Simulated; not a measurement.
## All-electron card of GdBi

```yaml
crystal:
  lattice:
    - [0.00000, 3.20359, 3.20359]
    - [3.20359, 0.00000, 3.20359]
    - [3.20359, 3.20359, 0.00000]
  atoms:
    - { symbol: Gd, position: [0.00000, 0.00000, 0.00000] }
    - { symbol: Bi, position: [0.50000, 0.50000, 0.50000] }
```

Atoms are numbered in the order listed.

The cell was built from the rocksalt type and relaxed in the same program, and has space group Fm-3m; it needn't be a known or the stable phase.

Semilocal functionals without a Hubbard term describe localised f shells poorly; where the shell is localised, the real material differs.

The magnetic state is the one reached from the start moments; no search over orders was made, so it needn't be the ground state.

Spin–orbit coupling is left out, though it moves levels of the heavy atoms by tenths of an eV or more.

Methods: DFT, PBE, all-electron LAPW, scalar-relativistic; DFT, PBE, PAW with the program's default frozen-core files, scalar-relativistic.

For LAPW: a Γ-centred 11×11×11 k mesh, Fermi–Dirac smearing of 0.05 eV, basis error target 0.25 meV/atom, spin-polarised from start moments Gd1 7 μB. PAW takes a cutoff of 420 eV at this cell. The runs share mesh, smearing and spin set-up. Values come from LAPW unless marked.

```
Volume per atom       : 32.88 Å³
Pressure at this cell : 0.00 GPa
```

Q: Bader charges (from the PAW run): what does the calculation give?

A: Gd1 +1.46, Bi2 -1.46 e.

Q: Give the computed value. Moments in the spheres.

A: Gd1 6.98, Bi2 -0.05 μB.

Q: Predict this quantity. Löwdin charges (with 0.04 e of the cell spilling out of the atomic basis, so their sizes and signs hang on that basis).

A: Gd1 0.46, Bi2 -0.43 e.

Q: Predict this quantity. Density of states at the Fermi level (0.2 eV bin).

A: 0.15 states/eV per cell.

Q: Predict this quantity. Moment of the cell.

A: 6.98 μB.

Q: Predict this quantity. Band gap.

A: none: bands cross the Fermi level, a metal.

Of two timed runs behind this (inputs of 2 atoms), the shorter needed 24 s of wall time and the longer 82 s, on one thread of Intel Xeon Platinum 8488C (Sapphire Rapids). Launch command: `dft run input.yaml --threads 1 --pin off --max-ram 3072MiB --backend cpu --events-out ev --progress --plain --runs-dir out`. The hosts were shared with other jobs. The program was a development build.
